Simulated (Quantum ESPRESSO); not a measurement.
# Si5Cl in Quantum ESPRESSO: relaxation of the atoms with LDA

Aim: the relaxation of the atoms of Si5Cl with LDA.

Program: Quantum ESPRESSO 7.5. These are calculated values, not measurements. Logs are shortened: lines on timing, memory, paths and dates and some standing lists are left out, and cuts for length are marked.

## Step 1: The structure

The cell holds a slab with vacuum, 12 atoms: a = 3.820 Å, b = 3.820 Å, c = 30.375 Å, α = 90.00°, β = 90.00°, γ = 120.00°.

## Step 2: Relaxation of the atoms, LDA

Contents of pw.in:

```
&CONTROL
  calculation = 'relax'
  prefix = 'pwscf'
  outdir = './tmp'
  pseudo_dir = './pseudo'
  tprnfor = .true.
  disk_io = 'low'
  nstep = 40
  forc_conv_thr = 0.0004
  etot_conv_thr = 1d-05
/
&SYSTEM
  ibrav = 0
  nat = 12
  ntyp = 2
  ecutwfc = 56
  nbnd = 37
  occupations = 'smearing'
  smearing = 'gaussian'
  degauss = 0.00367493
/
&ELECTRONS
  conv_thr = 2.4d-09
  electron_maxstep = 120
  mixing_beta = 0.5
/
&IONS
  ion_dynamics = 'bfgs'
/
ATOMIC_SPECIES
Cl    35.4500 Cl.upf
Si    28.0850 Si.upf
CELL_PARAMETERS angstrom
   3.8198615400    0.0000000000    0.0000000000
  -1.9099307700    3.3080971300    0.0000000000
   0.0000000000    0.0000000000   30.3753415300
ATOMIC_POSITIONS crystal
Cl     0.0000000000    0.0000000000    0.7860106400
Si     0.0000000000    0.0000000000    0.7181924700
Si     0.3333333300    0.6666666700    0.6925227700
Si     0.3333333300    0.6666666700    0.6155136600
Si     0.6666666700    0.3333333300    0.5898439600
Si     0.6666666700    0.3333333300    0.5128348500
Si     0.0000000000    0.0000000000    0.4871651500
Si     0.0000000000    0.0000000000    0.4101560400
Si     0.3333333300    0.6666666700    0.3844863400
Si     0.3333333300    0.6666666700    0.3074772300
Si     0.6666666700    0.3333333300    0.2818075300
Cl     0.6666666700    0.3333333300    0.2139893600
K_POINTS automatic
8 8 1 0 0 0
```

Potentials or basis: PseudoDojo 0.4.1 SR LDA standard.

Started as:

```sh
> OMP_NUM_THREADS=1 mpirun -n 4 pw.x -nk 2 -in pw.in > pw.out
```

pw.out:

```text
This program is part of the open-source Quantum ESPRESSO suite
     for quantum simulation of materials; please cite
[... 6 lines left out ...]
     using ibrav=0 with symmetry is DISCOURAGED, use correct ibrav instead

     K-points division:     npool     =       2
     Subspace diagonalization in iterative solution of the eigenvalue problem:
     a serial algorithm will be used

     --------------------
     sticks:   dense  smooth     PW     G-vecs:    dense   smooth      PW
     Min         402     402    117                73254    73254   11319
     Max         403     403    118                73275    73275   11334
     Sum         805     805    235               146529   146529   22653

     Using Slab Decomposition

     bravais-lattice index     =            0
     lattice parameter (alat)  =       7.2185  a.u.
     unit-cell volume          =    2590.2617 (a.u.)^3
     number of atoms/cell      =           12
     number of atomic types    =            2
     number of electrons       =        54.00
     number of Kohn-Sham states=           37
     kinetic-energy cutoff     =      56.0000  Ry
     charge density cutoff     =     224.0000  Ry
     scf convergence threshold =      2.4E-09
     mixing beta               =       0.5000
     number of iterations used =            8  plain     mixing
     energy convergence thresh.=      1.0E-05
     force convergence thresh. =      4.0E-04
     Exchange-correlation= SLA  PW   NOGX NOGC
                           (   1   4   0   0   0   0   0)
     nstep                     =           40

     celldm(1)=   7.218492  celldm(2)=   0.000000  celldm(3)=   0.000000
     celldm(4)=   0.000000  celldm(5)=   0.000000  celldm(6)=   0.000000

     crystal axes: (cart. coord. in units of alat)
               a(1) = (   1.000000   0.000000   0.000000 )
               a(2) = (  -0.500000   0.866025   0.000000 )
               a(3) = (   0.000000   0.000000   7.951948 )

     reciprocal axes: (cart. coord. in units 2 pi/alat)
               b(1) = (  1.000000  0.577350 -0.000000 )
               b(2) = (  0.000000  1.154701  0.000000 )
               b(3) = (  0.000000 -0.000000  0.125755 )

     PseudoPot. # 1 for Cl read from file:
     Cl.upf
     Pseudo is Norm-conserving + core correction, Zval =  7.0
     Generated using ONCVPSP code by D. R. Hamann
     Using radial grid of 1016 points,  6 beta functions with:
                l(1) =   0
                l(2) =   0
                l(3) =   1
                l(4) =   1
                l(5) =   2
                l(6) =   2

     PseudoPot. # 2 for Si read from file:
     Si.upf
     Pseudo is Norm-conserving + core correction, Zval =  4.0
     Generated using ONCVPSP code by D. R. Hamann
     Using radial grid of 1510 points,  6 beta functions with:
                l(1) =   0
                l(2) =   0
                l(3) =   1
                l(4) =   1
                l(5) =   2
                l(6) =   2

     atomic species   valence    mass     pseudopotential
     Cl                7.00    35.45000     Cl( 1.00)
     Si                4.00    28.08500     Si( 1.00)

     12 Sym. Ops., with inversion, found ( 6 have fractional translation)

   Cartesian axes

     site n.     atom                  positions (alat units)
         1        Cl     tau(   1) = (   0.0000000   0.0000000   6.2503160  )
         2        Si     tau(   2) = (   0.0000000   0.0000000   5.7110294  )
         3        Si     tau(   3) = (  -0.0000000   0.5773503   5.5069053  )
         4        Si     tau(   4) = (  -0.0000000   0.5773503   4.8945328  )
         5        Si     tau(   5) = (   0.5000000   0.2886751   4.6904087  )
         6        Si     tau(   6) = (   0.5000000   0.2886751   4.0780362  )
         7        Si     tau(   7) = (   0.0000000   0.0000000   3.8739121  )
         8        Si     tau(   8) = (   0.0000000   0.0000000   3.2615396  )
         9        Si     tau(   9) = (  -0.0000000   0.5773503   3.0574155  )
        10        Si     tau(  10) = (  -0.0000000   0.5773503   2.4450430  )
        11        Si     tau(  11) = (   0.5000000   0.2886751   2.2409189  )
        12        Cl     tau(  12) = (   0.5000000   0.2886751   1.7016323  )

     number of k points=    10  Gaussian smearing, width (Ry)=  0.0037
                       cart. coord. in units 2pi/alat
        k(    1) = (   0.0000000   0.0000000   0.0000000), wk =   0.0312500
        k(    2) = (   0.0000000   0.1443376   0.0000000), wk =   0.1875000
        k(    3) = (   0.0000000   0.2886751   0.0000000), wk =   0.1875000
        k(    4) = (   0.0000000   0.4330127   0.0000000), wk =   0.1875000
[... 190 lines left out ...]
     the Fermi energy is     1.7862 ev

!    total energy              =    -151.03643576 Ry
     estimated scf accuracy    <          3.7E-12 Ry
     smearing contrib. (-TS)   =      -0.00000000 Ry
     internal energy E=F+TS    =    -151.03643576 Ry

     The total energy is F=E-TS. E is the sum of the following terms:
     one-electron contribution =    -860.74775642 Ry
     hartree contribution      =     446.19929003 Ry
     xc contribution           =     -48.89648913 Ry
     ewald contribution        =     312.40851976 Ry

     convergence has been achieved in   9 iterations

     Forces acting on atoms (cartesian axes, Ry/au):

     atom    1 type  1   force =    -0.00000000   -0.00000000    0.00014467
     atom    2 type  2   force =     0.00000000    0.00000000   -0.00017617
     atom    3 type  2   force =     0.00000000    0.00000000   -0.00040971
     atom    4 type  2   force =     0.00000000    0.00000000    0.00088755
     atom    5 type  2   force =     0.00000000    0.00000000   -0.00042555
     atom    6 type  2   force =     0.00000000   -0.00000000   -0.00072104
     atom    7 type  2   force =     0.00000000    0.00000000    0.00072104
     atom    8 type  2   force =     0.00000000    0.00000000    0.00042555
     atom    9 type  2   force =     0.00000000    0.00000000   -0.00088755
     atom   10 type  2   force =     0.00000000    0.00000000    0.00040971
     atom   11 type  2   force =     0.00000000    0.00000000    0.00017617
     atom   12 type  1   force =     0.00000000    0.00000000   -0.00014467

     Total force =     0.001849     Total SCF correction =     0.000003
     Energy error            =      1.2E-05 Ry
     Gradient error          =      8.9E-04 Ry/Bohr

     number of scf cycles    =  14
     number of bfgs steps    =  13

     energy             old  =    -151.0364233019 Ry
     energy             new  =    -151.0364357562 Ry

     CASE: energy            _new < energy            _old

     new trust radius        =       0.0024448858 bohr
     new conv_thr            =            3.0E-11 Ry

ATOMIC_POSITIONS (crystal)
Cl               0.0000000000        0.0000000000        0.7846570004
Si               0.0000000000        0.0000000000        0.7170879141
Si               0.3333333300        0.6666666700        0.6921354179
Si               0.3333333300        0.6666666700        0.6151384554
Si               0.6666666700        0.3333333300        0.5896066728
Si               0.6666666700        0.3333333300        0.5127642029
Si               0.0000000000        0.0000000000        0.4872357971
Si               0.0000000000        0.0000000000        0.4103933272
Si               0.3333333300        0.6666666700        0.3848615446
Si               0.3333333300        0.6666666700        0.3078645821
Si               0.6666666700        0.3333333300        0.2829120859
Cl               0.6666666700        0.3333333300        0.2153429996

     NEW-OLD atomic charge density approx. for the potential

     negative rho (up, down):  2.380E-07 0.000E+00

     Self-consistent Calculation

     iteration #  1     ecut=    56.00 Ry     beta= 0.50
     Davidson diagonalization with overlap
     ethr =  1.00E-06,  avg # of iterations =  2.0

     Threshold (ethr) on eigenvalues was too large:
     Diagonalizing with lowered threshold

     Davidson diagonalization with overlap
     ethr =  4.70E-09,  avg # of iterations =  4.8

     negative rho (up, down):  8.643E-08 0.000E+00
[... 50 lines left out ...]
     iteration #  8     ecut=    56.00 Ry     beta= 0.50
     Davidson diagonalization with overlap
     ethr =  2.57E-13,  avg # of iterations =  2.0

     End of self-consistent calculation

          k = 0.0000 0.0000 0.0000 ( 18395 PWs)   bands (ev):

   -14.3907 -14.3907 -10.5132 -10.1471  -9.5860  -8.9462  -8.4280  -5.3445
    -4.7149  -3.8498  -2.6502  -1.2305  -1.2305  -1.2305  -1.2305  -1.1518
     0.3039   0.3039   0.4484   0.5393   0.5393   0.8936   0.8936   1.2601
     1.2601   1.4390   1.4390   2.9189   3.0436   3.2056   3.5754   3.8324
     4.2136   4.2136   4.6656   4.6656   4.8431
[... 19 lines left out ...]
   -14.1648 -14.1648  -8.9539  -8.6371  -8.1494  -7.5696  -7.0145  -5.7406
    -5.3303  -4.9795  -4.5342  -3.9511  -3.3028  -3.1519  -2.5313  -2.2795
    -2.0534  -1.7660  -1.7629  -1.2280  -1.1482  -0.7648  -0.7434  -0.2521
    -0.0504   0.2439   0.4261   2.1669   2.4819   2.9906   3.0462   3.4110
     3.5352   4.0848   4.6042   5.1154   5.2116

          k = 0.0000-0.5774 0.0000 ( 18314 PWs)   bands (ev):

   -14.1242 -14.1242  -8.2043  -8.0208  -7.7052  -7.2710  -6.7380  -6.1683
    -5.6479  -5.5420  -5.2305  -5.2029  -3.2728  -3.1899  -2.7099  -2.5729
    -1.8559  -1.8512  -1.7310  -1.5407  -1.2977  -0.9041  -0.8812  -0.3826
    -0.2048   0.1256   0.2994   2.1061   2.3985   2.5856   2.8881   3.0990
     3.3931   3.8802   4.5775   4.6374   5.1504
[... 35 lines left out ...]
   -14.0964 -14.0964  -7.6804  -7.5556  -7.3397  -7.0583  -6.4238  -6.3705
    -5.6192  -5.3879  -5.2857  -5.2351  -3.2821  -3.2622  -3.1316  -3.0880
    -2.7567  -2.5135  -2.3538  -2.2366  -2.1459  -1.4376  -1.4373  -0.9879
    -0.9296  -0.4185  -0.3687   2.9645   3.6196   3.6362   4.0332   4.9108
     5.0338   5.4671   5.5705   6.0571   6.1687

     the Fermi energy is     1.7842 ev

!    total energy              =    -151.03643953 Ry
     estimated scf accuracy    <          7.6E-12 Ry
     smearing contrib. (-TS)   =      -0.00000000 Ry
     internal energy E=F+TS    =    -151.03643953 Ry

     The total energy is F=E-TS. E is the sum of the following terms:
     one-electron contribution =    -861.17357584 Ry
     hartree contribution      =     446.41166558 Ry
     xc contribution           =     -48.89708621 Ry
     ewald contribution        =     312.62255695 Ry

     convergence has been achieved in   8 iterations

     Forces acting on atoms (cartesian axes, Ry/au):

     atom    1 type  1   force =    -0.00000000   -0.00000000    0.00004706
     atom    2 type  2   force =     0.00000000    0.00000000   -0.00001520
     atom    3 type  2   force =     0.00000000    0.00000000   -0.00025111
     atom    4 type  2   force =     0.00000000    0.00000000    0.00036810
     atom    5 type  2   force =     0.00000000    0.00000000   -0.00000073
     atom    6 type  2   force =     0.00000000   -0.00000000   -0.00025945
     atom    7 type  2   force =     0.00000000    0.00000000    0.00025945
     atom    8 type  2   force =     0.00000000    0.00000000    0.00000073
     atom    9 type  2   force =     0.00000000    0.00000000   -0.00036810
     atom   10 type  2   force =     0.00000000    0.00000000    0.00025111
     atom   11 type  2   force =     0.00000000    0.00000000    0.00001520
     atom   12 type  1   force =     0.00000000    0.00000000   -0.00004706

     Total force =     0.000733     Total SCF correction =     0.000004
     Energy error            =      3.8E-06 Ry
     Gradient error          =      3.7E-04 Ry/Bohr

     bfgs converged in  15 scf cycles and  14 bfgs steps
     (criteria: energy <  1.0E-05 Ry, force <  4.0E-04 Ry/Bohr)

     End of BFGS Geometry Optimization

     Final energy             =    -151.0364395282 Ry

Begin final coordinates

ATOMIC_POSITIONS (crystal)
Cl               0.0000000000        0.0000000000        0.7846570004
Si               0.0000000000        0.0000000000        0.7170879141
Si               0.3333333300        0.6666666700        0.6921354179
Si               0.3333333300        0.6666666700        0.6151384554
Si               0.6666666700        0.3333333300        0.5896066728
Si               0.6666666700        0.3333333300        0.5127642029
Si               0.0000000000        0.0000000000        0.4872357971
Si               0.0000000000        0.0000000000        0.4103933272
Si               0.3333333300        0.6666666700        0.3848615446
Si               0.3333333300        0.6666666700        0.3078645821
Si               0.6666666700        0.3333333300        0.2829120859
Cl               0.6666666700        0.3333333300        0.2153429996
End final coordinates

=------------------------------------------------------------------------------=
   JOB DONE.
=------------------------------------------------------------------------------=
```

Run time: 26 min. Hardware: 4 MPI ranks of AMD EPYC, shared host; peak memory 0.68 GiB.

What came out:

```
Free energy                  : -2054.9554 eV
Energy gained by relaxing    : 0.5 meV/atom
Ionic steps                  : 15
Largest force after relaxing : 0.009 eV/Å
Band gap on the k mesh       : 0.67 eV, indirect (least direct gap 1.48 eV)
```

Forces on the atoms (eV/Å):
```
Cl   0.000  0.000  0.001
Si   0.000  0.000  0.000
Si   0.000  0.000 -0.006
Si   0.000  0.000  0.009
Si   0.000  0.000  0.000
Si   0.000  0.000 -0.007
Si   0.000  0.000  0.007
Si   0.000  0.000  0.000
Si   0.000  0.000 -0.009
Si   0.000  0.000  0.006
Si   0.000  0.000  0.000
Cl   0.000  0.000 -0.001
```

The path:
| step | energy change (eV) | largest force (eV/Å) |
| --- | --- | --- |
| 1 | 0.0000 | 0.1723 |
| 2 | -0.0019 | 0.1102 |
| 3 | -0.0032 | 0.0594 |
| 4 | -0.0040 | 0.0455 |
| 5 | -0.0042 | 0.0468 |
| 6 | -0.0045 | 0.0429 |
| 7 | -0.0047 | 0.0266 |
| 8 | -0.0048 | 0.0384 |
| 9 | -0.0050 | 0.0399 |
| 10 | -0.0051 | 0.0306 |
| 11 | -0.0053 | 0.0428 |
| 12 | -0.0055 | 0.0434 |
| 13 | -0.0057 | 0.0318 |
| 14 | -0.0059 | 0.0228 |
| 15 | -0.0060 | 0.0095 |

Final structure:
```xyz
12
Lattice="3.8199 0.0000 0.0000 -1.9099 3.3081 0.0000 0.0000 0.0000 30.3753" Properties=species:S:1:pos:R:3 pbc="T T T"
Cl    0.0000    0.0000   23.8342
Si    0.0000    0.0000   21.7818
Si    0.0000    2.2054   21.0238
Si    0.0000    2.2054   18.6850
Si    1.9099    1.1027   17.9095
Si    1.9099    1.1027   15.5754
Si    0.0000    0.0000   14.8000
Si    0.0000    0.0000   12.4658
Si    0.0000    2.2054   11.6903
Si    0.0000    2.2054    9.3515
Si    1.9099    1.1027    8.5936
Cl    1.9099    1.1027    6.5411
```
